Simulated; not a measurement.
## The perfect armchair MoS2 nanoribbon (N = 7, bare edges)

Aim: is the armchair MoS2 nanoribbon (N = 7, bare edges) a metal or a semiconductor?

Method: DFT PBE, plane waves, PAW; relaxation of a wire's period, in the first sound run; inputs show where later runs differ.

### Step 1. The structure

The cell holds 21 atoms: 7 Mo and 14 S. Its edges and angles: a = 16.540 Å, b = 10.120 Å, c = 5.508 Å, α = 90.0°, β = 90.0°, γ = 90.0°. Vacuum lies along a and b. The structure's axis is c.

### Step 2. The relaxed wire

Band widths follow the bond lengths, so the wire is relaxed first. The atoms and the third cell vector are free; the box across stays fixed as vacuum. Moments are seeded so that a magnetic state can form if it lies lower. A Fermi-Dirac smearing is set since the result may be a metal. The pressure printed is a third of the stress's trace over the whole box, vacuum included; only the stress along the axis is relaxed.

Input file input.yaml:

```yaml
crystal:
  lattice:
    - [16.54, 0.0, 0.0]
    - [0.0, 10.12, 0.0]
    - [0.0, 0.0, 5.5079215681]
  atoms:
    - { symbol: Mo, position: [0.211608222, 0.5, 0.0], spin: 0.3 }
    - { symbol: Mo, position: [0.403869407, 0.5, 0.0] }
    - { symbol: Mo, position: [0.596130593, 0.5, 0.0] }
    - { symbol: Mo, position: [0.788391778, 0.5, 0.0], spin: 0.3 }
    - { symbol: S, position: [0.211608222, 0.654150198, 0.333333333] }
    - { symbol: S, position: [0.211608222, 0.345849802, 0.333333333] }
    - { symbol: S, position: [0.403869407, 0.654150198, 0.333333333] }
    - { symbol: S, position: [0.403869407, 0.345849802, 0.333333333] }
    - { symbol: S, position: [0.596130593, 0.654150198, 0.333333333] }
    - { symbol: S, position: [0.596130593, 0.345849802, 0.333333333] }
    - { symbol: S, position: [0.788391778, 0.654150198, 0.333333333] }
    - { symbol: S, position: [0.788391778, 0.345849802, 0.333333333] }
    - { symbol: Mo, position: [0.307738815, 0.5, 0.5] }
    - { symbol: Mo, position: [0.5, 0.5, 0.5] }
    - { symbol: Mo, position: [0.692261185, 0.5, 0.5] }
    - { symbol: S, position: [0.307738815, 0.654150198, 0.833333333] }
    - { symbol: S, position: [0.307738815, 0.345849802, 0.833333333] }
    - { symbol: S, position: [0.5, 0.654150198, 0.833333333] }
    - { symbol: S, position: [0.5, 0.345849802, 0.833333333] }
    - { symbol: S, position: [0.692261185, 0.654150198, 0.833333333] }
    - { symbol: S, position: [0.692261185, 0.345849802, 0.833333333] }
magnetization:
  spin_polarized: true
kpoints:
  mp_grid: { grid: [1, 1, 15] }
scf:
  occupations: { method: fermi_dirac, width: 0.05 }
hamiltonian:
  xc: pbe
relax:
  cell: { fix: [a, b, alpha, beta, gamma] }
  max_steps: 45
  f_tol: 0.03
```

Command:

```console
$ dft run input.yaml --threads 4 --pin off --max-ram 16384MiB --backend cpu --events-out ev --progress --plain --runs-dir out
```

Numbers of over 12 decimals in the logs are rounded to 6 here.

What it wrote:

```text
Engine: dft, aarch64-unknown-linux-gnu
Pseudopotentials: kind: paw
Pseudopotential: Mo, paw, valence charge 14, recommended cutoff 420 eV (normal), Mo.paw
Pseudopotential: S, paw, valence charge 6, recommended cutoff 420 eV (normal), S.paw
Functional definition: PBE
  parameter kappa = 0.804
  parameter beta = 0.066725
  exchange = pbe_x(kappa = kappa, mu = beta*pi^2/3)
  correlation = pbe_c(beta = beta)
Crystal: 21 atoms, lattice volume = 921.942 Å³
Basis set: ecut = 420 eV, 17997 PW (Γ), exchange–correlation on 240×144×80 points (8 copies of the dense FFT grid, shifted against one another)
Bands: 113, of which v1, the nominal top of the filled ones, is band 91 counted from 1 (90 counted from 0)
Symmetry: 4 space group operations
Space group: Pmm2 (ITA 25), of the structure as read, at distance tolerance 9.7e-5 Å
Magnetic group: BNS 25.57 (UNI 155), of the structure as read, at distance tolerance 9.7e-5 Å
k-points: 8 of 15 (time reversal used)
Non-local potential: Mo, projectors of the file, l = 0: 3, l = 1: 2, l = 2: 2, l = 3: 1
Non-local potential: S, projectors of the file, l = 0: 2, l = 1: 2, l = 2: 2
PAW form: soft (Blöchl's): semilocal exchange-correlation on the pseudo side does not see the compensation charge
PAW one-centre angular grid: Mo, 590 points (default); XC on 64 Gauss nodes
PAW one-centre angular grid: S, 110 points (default); XC on 64 Gauss nodes
Initial density: superposition of atomic densities (neutral atoms: chi_scale 0, normalization atom)
Starting moments: Σ|m| = 0.6 μB on 2 of 21 sites
Initial wavefunctions: pseudopotential atomic-orbital guess
Functional: x = pbe(κ = 0.804, μ = 0.219515), c = pbe(β = 0.066725)
SCF iter   1: F=—  HF=-47342.253343 eV  |F-HF|=—  |Δ(HF+E_count)|=         —  Δρ=2.97e-2 (↑2.97e-2 ↓2.89e-2)  dr2=5.49e1  dr2_m=8.64e-3  M=0.151 μB ∫|m|=0.544 μB  β_m=0.30  ethr=3.10e-3  ⟨swp⟩=8.3  Hψ=8099  notcnv=0
Mixer restart at iter 1: flushing history
preconditioner: auto → LDOS  [metal: Δε(μ)=0.054 eV  Ē_g=7.984 eV  σ=0.050 eV  W_gap=0.26  n_scr=142 (ndim 8)  ℏωp=13.7 eV  f_vac=0.496  D(μ)=2.75/eV (n_scr^D=8)]
spin=Collinear: LDOS preconditioning applied to the charge; magnetization (m = ρ↑ − ρ↓) channel mixes plain (no charge-response kernel on spin).
SCF iter   2: F=—  HF=-47332.569133 eV  |F-HF|=—  |Δ(HF+E_count)|=    9.68e0  Δρ=1.15e-2 (↑1.15e-2 ↓1.11e-2)  dr2=9.36e0  dr2_m=5.85e-3  M=0.031 μB ∫|m|=0.561 μB  β_m=0.32  ethr=3.10e-3  ⟨swp⟩=3.0  Hψ=4010  notcnv=0  defer=128
preconditioner: auto → Resta (q_TF=auto, 2.082 Å⁻¹)  ε∞=4.7  [insulator: Δε(μ)=0.256 eV  Ē_g=7.168 eV  σ=0.050 eV  W_gap=0.85  n_scr=142 (ndim 8)  ℏωp=13.7 eV  f_vac=0.503  D(μ)=0.73/eV (n_scr^D=0)  ε∞_Penn≈4.7  vacuum switching on, ρ_ref=3.7e-3 e/Å³]
spin=Collinear: Resta preconditioning applied to the charge; magnetization (m = ρ↑ − ρ↓) channel mixes plain (no charge-response kernel on spin).
SCF iter   3: F=—  HF=-47331.588893 eV  |F-HF|=—  |Δ(HF+E_count)|=   9.80e-1  Δρ=7.55e-3 (↑7.55e-3 ↓7.51e-3)  dr2=2.25e0  dr2_m=2.71e-3  M=0.059 μB ∫|m|=0.529 μB  β_m=0.42  ethr=3.10e-3  ⟨swp⟩=3.6  Hψ=3041  notcnv=0  defer=97
SCF iter   4: F=—  HF=-47331.158840 eV  |F-HF|=—  |Δ(HF+E_count)|=   4.30e-1  Δρ=3.71e-3 (↑3.68e-3 ↓3.71e-3)  dr2=6.89e-1  dr2_m=1.10e-3  M=0.050 μB ∫|m|=0.471 μB  β_m=0.49  ethr=1.23e-3  ⟨swp⟩=3.3  Hψ=2925  notcnv=0  defer=97
SCF iter   5: F=—  HF=-47331.133900 eV  |F-HF|=—  |Δ(HF+E_count)|=   2.49e-2  Δρ=2.21e-3 (↑2.21e-3 ↓2.19e-3)  dr2=4.21e-1  dr2_m=5.88e-4  M=0.034 μB ∫|m|=0.414 μB  β_m=0.43  ethr=3.79e-4  ⟨swp⟩=3.2  Hψ=3000  notcnv=0  defer=102
SCF iter   6: F=—  HF=-47331.101398 eV  |F-HF|=—  |Δ(HF+E_count)|=   3.25e-2  Δρ=8.09e-4 (↑7.61e-4 ↓8.09e-4)  dr2=3.28e-2  dr2_m=4.04e-4  M=0.036 μB ∫|m|=0.374 μB  β_m=0.49  ethr=2.32e-4  ⟨swp⟩=2.8  Hψ=2529  notcnv=0  defer=102
SCF iter   7: F=—  HF=-47331.105172 eV  |F-HF|=—  |Δ(HF+E_count)|=         —  Δρ=5.87e-4 (↑5.87e-4 ↓5.26e-4)  dr2=7.81e-3  dr2_m=1.58e-3  M=0.015 μB ∫|m|=0.235 μB  β_m=0.49  ethr=1.80e-5  ⟨swp⟩=2.2  Hψ=2725  notcnv=0  defer=102
SCF iter   8: F=—  HF=-47331.106082 eV  |F-HF|=—  |Δ(HF+E_count)|=   9.09e-4  Δρ=3.76e-4 (↑3.76e-4 ↓3.36e-4)  dr2=2.41e-3  dr2_m=7.75e-4  M=0.012 μB ∫|m|=0.187 μB  β_m=0.74  ethr=4.29e-6  ⟨swp⟩=1.9  Hψ=2160  notcnv=0  defer=102
SCF iter   9: F=—  HF=-47331.107455 eV  |F-HF|=—  |Δ(HF+E_count)|=   1.37e-3  Δρ=3.07e-4 (↑3.07e-4 ↓2.98e-4)  dr2=6.99e-3  dr2_m=1.57e-4  M=0.006 μB ∫|m|=0.097 μB  β_m=0.56  ethr=1.33e-6  ⟨swp⟩=2.4  Hψ=3392  notcnv=0  defer=102
SCF iter  10: F=—  HF=-47331.106807 eV  |F-HF|=—  |Δ(HF+E_count)|=   6.48e-4  Δρ=1.24e-4 (↑1.24e-4 ↓1.23e-4)  dr2=3.17e-4  dr2_m=8.44e-5  M=0.005 μB ∫|m|=0.077 μB  β_m=0.66  ethr=1.33e-6  ⟨swp⟩=2.0  Hψ=2545  notcnv=0  defer=102
SCF iter  11: F=—  HF=-47331.106870 eV  |F-HF|=—  |Δ(HF+E_count)|=   6.34e-5  Δρ=5.32e-5 (↑5.32e-5 ↓5.21e-5)  dr2=9.69e-6  dr2_m=2.13e-5  M=0.002 μB ∫|m|=0.040 μB  β_m=0.83  ethr=1.74e-7  ⟨swp⟩=2.0  Hψ=2859  notcnv=0  defer=102
SCF iter  12: F=—  HF=-47331.106924 eV  |F-HF|=—  |Δ(HF+E_count)|=   5.38e-5  Δρ=3.06e-5 (↑2.14e-5 ↓3.06e-5)  dr2=3.89e-5  dr2_m=3.50e-6  M=0.001 μB ∫|m|=0.016 μB  β_m=0.83  ethr=5.32e-9  ⟨swp⟩=3.0  Hψ=3738  notcnv=0  defer=102
SCF iter  13: F=—  HF=-47331.106927 eV  |F-HF|=—  |Δ(HF+E_count)|=   3.75e-6  Δρ=2.28e-5 (↑2.28e-5 ↓1.84e-5)  dr2=2.47e-5  dr2_m=1.17e-6  M=0.001 μB ∫|m|=0.009 μB  β_m=0.68  ethr=5.32e-9  ⟨swp⟩=2.5  Hψ=3398  notcnv=0  defer=102
SCF iter  14: F=—  HF=-47331.106927 eV  |F-HF|=—  |Δ(HF+E_count)|=   3.40e-8  Δρ=7.02e-6 (↑6.52e-6 ↓7.02e-6)  dr2=2.47e-6  dr2_m=2.30e-7  M=0.000 μB ∫|m|=0.004 μB  β_m=0.75  ethr=5.32e-9  ⟨swp⟩=2.0  Hψ=3229  notcnv=0  defer=102
SCF iter  15: F=—  HF=-47331.106928 eV  |F-HF|=—  |Δ(HF+E_count)|=   6.98e-7  Δρ=6.93e-6 (↑6.93e-6 ↓6.69e-6)  dr2=4.13e-6  dr2_m=8.85e-8  M=0.000 μB ∫|m|=0.002 μB  β_m=0.75  ethr=1.36e-9  ⟨swp⟩=2.0  Hψ=2591  notcnv=0  defer=102
SCF iter  16: F=—  HF=-47331.106928 eV  |F-HF|=—  |Δ(HF+E_count)|=   1.81e-7  Δρ=3.29e-6 (↑3.29e-6 ↓3.27e-6)  dr2=6.06e-7  dr2_m=4.05e-8  M=0.000 μB ∫|m|=0.001 μB  β_m=0.73  ethr=1.36e-9  ⟨swp⟩=2.0  Hψ=2515  notcnv=0  defer=102
SCF iter  17: F=—  HF=-47331.106928 eV  |F-HF|=—  |Δ(HF+E_count)|=   5.75e-9  Δρ=1.53e-6 (↑1.38e-6 ↓1.53e-6)  dr2=5.24e-8  dr2_m=1.23e-8  M=0.000 μB ∫|m|=0.001 μB  β_m=0.74  ethr=3.33e-10  ⟨swp⟩=2.0  Hψ=3138  notcnv=0  defer=102
SCF iter  18: F=—  HF=-47331.106928 eV  |F-HF|=—  |Δ(HF+E_count)|=   2.36e-8  Δρ=8.01e-7 (↑8.01e-7 ↓7.76e-7)  dr2=1.11e-8  dr2_m=3.99e-9  M=0.000 μB ∫|m|=0.000 μB  β_m=0.81  ethr=2.88e-11  ⟨swp⟩=2.1  Hψ=3324  notcnv=0  defer=102
[...]
preconditioner: auto → Resta (q_TF=auto, 2.085 Å⁻¹)  ε∞=4.7  [insulator: Δε(μ)=0.458 eV  Ē_g=7.139 eV  σ=0.050 eV  W_gap=0.97  n_scr=142 (ndim 8)  ℏωp=13.8 eV  f_vac=0.517  D(μ)=0.38/eV (n_scr^D=0)  ε∞_Penn≈4.7  vacuum switching on, ρ_ref=3.7e-3 e/Å³]
spin=Collinear: Resta preconditioning applied to the charge; magnetization (m = ρ↑ − ρ↓) channel mixes plain (no charge-response kernel on spin).
SCF iter   2: F=—  HF=-47331.830974 eV  |F-HF|=—  |Δ(HF+E_count)|=   4.52e-6  Δρ=1.58e-6 (↑1.58e-6 ↓1.58e-6)  dr2=1.70e-8  dr2_m=4.31e-14  M=0.000 μB ∫|m|=0.000 μB  β_m=0.58  ethr=6.37e-11  ⟨swp⟩=3.2  Hψ=4780  notcnv=0
SCF iter   3: F=—  HF=-47331.830974 eV  |F-HF|=—  |Δ(HF+E_count)|=   1.33e-8  Δρ=5.83e-7 (↑5.83e-7 ↓5.83e-7)  dr2=1.17e-8  dr2_m=3.00e-14  M=0.000 μB ∫|m|=0.000 μB  β_m=0.58  ethr=9.36e-12  ⟨swp⟩=2.0  Hψ=2937  notcnv=0
SCF iter   4: F=—  HF=-47331.830974 eV  |F-HF|=—  |Δ(HF+E_count)|=   1.11e-9  Δρ=2.81e-7 (↑2.81e-7 ↓2.81e-7)  dr2=5.63e-9  dr2_m=1.76e-14  M=0.000 μB ∫|m|=0.000 μB  β_m=0.52  ethr=6.42e-12  ⟨swp⟩=2.0  Hψ=2492  notcnv=0
SCF iter   5: F=—  HF=-47331.830974 eV  |F-HF|=—  |Δ(HF+E_count)|=  1.89e-10  Δρ=1.13e-7 (↑1.13e-7 ↓1.13e-7)  dr2=9.64e-10  dr2_m=7.05e-15  M=0.000 μB ∫|m|=0.000 μB  β_m=0.57  ethr=3.09e-12  ⟨swp⟩=1.0  Hψ=1808  notcnv=0
SCF iter   6: F=—  HF=-47331.830974 eV  |F-HF|=—  |Δ(HF+E_count)|=  5.09e-11  Δρ=6.26e-8 (↑6.26e-8 ↓6.25e-8)  dr2=2.94e-10  dr2_m=2.48e-15  M=0.000 μB ∫|m|=0.000 μB  β_m=0.52  ethr=1.00e-12  ⟨swp⟩=1.0  Hψ=1808  notcnv=0
SCF iter   7: F=-47331.830974 eV  HF=-47331.830974 eV  |F-HF|=1.82e-10  |Δ(HF+E_count)|=  1.46e-11  Δρ=3.91e-8 (↑3.90e-8 ↓3.91e-8)  dr2=1.71e-10  dr2_m=8.48e-16  M=0.000 μB ∫|m|=0.000 μB  ethr=1.00e-12  ⟨swp⟩=4.0  Hψ=4902  notcnv=0
the starting moments were not kept: the SCF closed with an absolute magnetisation of 1.4e-7 μB, where they sum to 0.6 μB in size (2 sites). That is at most 0.1 of that sum. Measured as dr2_m measures the in/out step, that magnetisation stands 5.7e-16 eV from none, at or under the dr2_threshold of 2.1e-10 eV: it is no larger than a step whose dr2_m would equal this threshold.
SCF 7 converged in 7 iterations: F = -47331.830974 eV  dr2 = 1.71e-10
relax step   7: F+E_penalty+E_count = -47331.83097409 eV  Δ(F+E_penalty+E_count) = +3.454e-4 eV  max|allowed force component| = 1.519e-2 eV/Å  Δτ_max = 0.0000 Å  P = +0.021 GPa  Ω = 913.674 Å³  fix = [a, b, alpha, beta, gamma]  reactions: a +0.002, b +0.044 GPa  stress off target by 1.67e-2 GPa on what of the cell is left free  SCF on the basis re-selected at this cell (its energy is not comparable with the rows above)  (7 SCF iters)
basis re-selected at this cell: Δ(F+E_penalty+E_count) = +3.454e-4 eV, ΔP = +0.000 GPa vs the last step (what re-selecting the basis moved, of the pressure what is left beyond the Pulay correction that the steps carried, after the strain that the cell walked since its last selection, with what the two solves' SCF thresholds leave and, on support functions, any second-order correction that the steps lacked; it is no m [...]
SCF converged after 7 iterations
Magnetization: 0.0000 μB (91.0000 up, 91.0000 down)
Absolute magnetization: 0.0000 μB (∫|ρ↑−ρ↓|, with the PAW one-centre terms)
Spin contamination: 0.0000 ħ² per cell (⟨S²⟩ above its minimum at these occupations)
Per-site moments (μB) at R_I (Å): [(7.2350914822501e-9, 0.943488), (-7.773737162353782e-9, 0.992494), (-7.77373716235379e-9, 0.992494), (7.2350914822501054e-9, 0.943488), (-3.925802659748372e-9, 0.943488), (-3.925802664545082e-9, 0.943488), (-7.713336627441217e-10, 0.994164), (-7.713336213571058e-10, 0.994164), (-7.713336627441228e-10, 0.994164), (-7.713336213571065e-10, 0.994164), (-3.925802659748374e-9, 0.943488),  [...]
Free energy (F): -47331.830974 eV
Harris-Foulkes:  -47331.830974 eV  (|F-HF|=1.82e-10)
Internal energy: -47331.824787 eV  (E = F + TS)
E sigma→0 (E₀):  -47331.827880 eV
Entropy (-TS):   -0.006187 eV (-0.295 meV/atom)
Fermi energy:    1.377564 eV
--- Per-component energies (eV) ---
  E_band       = -2771.227969
  E_kinetic    = 4578.533093
  E_local      = -50570.182211  (includes V_loc(G=0)·N_el)
  E_nonlocal   = 1397.622266
  E_hartree    = 22858.703306
  E_xc         = -2639.067432
  E_vxc        = -2820.213250  (∫ρ·V_xc dr)
  E_paw        = -30811.444165  (= ΣΔE_a)
  E_vpaw       = -1074.394746  (= ΣTr[D̂ρ^β])
  E_aug_tail   = 0.000302  (compensation charges beyond the density's cutoff)
  E_ewald      = 7854.010055
  E_smearing   = -0.006187  (= −TS)
  E_closure    = 0.000000  (closes the sum)
  Σ components = -47331.830974   (vs F -47331.830974, Δ=0.00e0)
--- Forces (eV/Å), atoms counted from 1 ---
  atom   1  Mo     0.01519495     0.00000000    -0.01277727
  atom   2  Mo     0.00367566    -0.00000000     0.00100147
  atom   3  Mo    -0.00367566    -0.00000000     0.00100147
  atom   4  Mo    -0.01519495     0.00000000    -0.01277727
  atom   5  S     -0.00911118     0.00552209     0.00525550
  atom   6  S     -0.00911118    -0.00552209     0.00525550
  atom   7  S     -0.00182130    -0.00222225     0.00136745
  atom   8  S     -0.00182130     0.00222225     0.00136745
  atom   9  S      0.00182130    -0.00222225     0.00136745
  atom  10  S      0.00182130     0.00222225     0.00136745
  atom  11  S      0.00911118     0.00552209     0.00525550
  atom  12  S      0.00911118    -0.00552209     0.00525550
  atom  13  Mo     0.01400176    -0.00000000     0.00833409
  atom  14  Mo     0.00000000     0.00000000    -0.00020026
  atom  15  Mo    -0.01400176    -0.00000000     0.00833409
  atom  16  S     -0.00345816    -0.00265717    -0.00534277
  atom  17  S     -0.00345816     0.00265717    -0.00534277
  atom  18  S     -0.00000000    -0.00049532     0.00097782
  atom  19  S     -0.00000000     0.00049532     0.00097782
  atom  20  S      0.00345816    -0.00265717    -0.00534277
  atom  21  S      0.00345816     0.00265717    -0.00534277
  max |Σ_I F_I| component: 7.32e-6 eV/Å
--- Stress (GPa, compression-positive) ---
        0.001725      -0.000000      -0.000000
       -0.000000       0.044092      -0.000000
       -0.000000      -0.000000       0.016734
  P = ⅓ Tr σ = 0.0209 GPa (0.209 kbar)
--- Relaxed structure (6 steps of the walk, 6 accepted, 1 SCFs on fresh bases) ---
  F+E_penalty+E_count = -47331.83097409 eV   max|allowed force component| = 1.519e-2 eV/Å   (the final SCF, on the basis selected at the relaxed cell)
  cell:  # Å, volume = 913.6737 Å³
    - [16.54, 0, 0]
    - [0, 10.12, 0]
    - [0, 0, 5.458523]
  atoms:
    - { symbol: Mo, position: [0.221403, 0.500000, 0.020964] }
    - { symbol: Mo, position: [0.403430, 0.500000, -0.00516004] }
    - { symbol: Mo, position: [0.596570, 0.500000, -0.00516004] }
    - { symbol: Mo, position: [0.778597, 0.500000, 0.020964] }
    - { symbol: S, position: [0.206002, 0.653655, 0.324690] }
    - { symbol: S, position: [0.206002, 0.346345, 0.324690] }
    - { symbol: S, position: [0.401684, 0.652054, 0.334618] }
    - { symbol: S, position: [0.401684, 0.347946, 0.334618] }
    - { symbol: S, position: [0.598316, 0.652054, 0.334618] }
    - { symbol: S, position: [0.598316, 0.347946, 0.334618] }
    - { symbol: S, position: [0.793998, 0.653655, 0.324690] }
    - { symbol: S, position: [0.793998, 0.346345, 0.324690] }
    - { symbol: Mo, position: [0.302396, 0.500000, 0.507718] }
    - { symbol: Mo, position: [0.5, 0.500000, 0.499799] }
    - { symbol: Mo, position: [0.697604, 0.500000, 0.507718] }
    - { symbol: S, position: [0.308053, 0.657824, 0.829059] }
    - { symbol: S, position: [0.308053, 0.342176, 0.829059] }
    - { symbol: S, position: [0.5, 0.654956, 0.833179] }
    - { symbol: S, position: [0.5, 0.345044, 0.833179] }
    - { symbol: S, position: [0.691947, 0.657824, 0.829059] }
    - { symbol: S, position: [0.691947, 0.342176, 0.829059] }
```

Elapsed: 8.9 min, on 4 threads of Arm Neoverse V1, shared host; peak memory 2.7 GiB; 34 min of CPU time.

The steps of the relaxation:

| step | energy less that of the first step (eV) | largest force component (eV/Å) | pressure (GPa) | volume (Å³) |
| --- | --- | --- | --- | --- |
| 1 | 0.0000 | 1.8917 | -1.06 | 921.94 |
| 2 | -0.6475 | 0.7339 | 0.29 | 911.67 |
| 3 | -0.7055 | 0.2647 | 0.03 | 913.14 |
| 4 | -0.7211 | 0.1427 | 0.04 | 912.49 |
| 5 | -0.7241 | 0.0326 | -0.01 | 914.05 |
| 6 | -0.7244 | 0.0152 | 0.02 | 913.67 |
| 7* | -0.7240 | 0.0152 | 0.02 | 913.67 |

Relaxation steps marked * repeat the geometry before them on a plane-wave basis chosen anew for their cell, so energy and pressure can jump there.

The run keeps the 4 symmetry operations that it works with, so distortions that break them were not tested.

| cell as run | before | after | change |
| --- | --- | --- | --- |
| c (Å) | 5.508 | 5.459 | -0.9 % |

The atoms that moved most (Å, along periodic axes as changes of fractional coordinates times the final cell, across vacuum about the mean position):

| atom | dx | dy | dz | length |
| --- | --- | --- | --- | --- |
| Mo4 | -0.162 | 0.000 | 0.114 | 0.198 |
| Mo1 | 0.162 | 0.000 | 0.114 | 0.198 |
| S6 | -0.093 | 0.005 | -0.047 | 0.104 |
| S5 | -0.093 | -0.005 | -0.047 | 0.104 |
| S11 | 0.093 | -0.005 | -0.047 | 0.104 |
| S12 | 0.093 | 0.005 | -0.047 | 0.104 |
| Mo13 | -0.088 | 0.000 | 0.042 | 0.098 |
| Mo15 | 0.088 | 0.000 | 0.042 | 0.098 |

Numbers from this step:

- energy at zero smearing: -47331.8279 eV
- cell length along the wire: 5.459 Å

The cell's length comes to 5.459 Å with no moment.

(Continued in part 2 of 3.)

[Logs are printed without paths, hosts, clocks, repeated set-up lines and the standing remarks that a program may print on its own settings, such as how far it seeks lower states.]

[Hosts, paths, dates, database ids (printed as entryN), source tags and the programs' standing remarks are cut or masked in the printed files.]
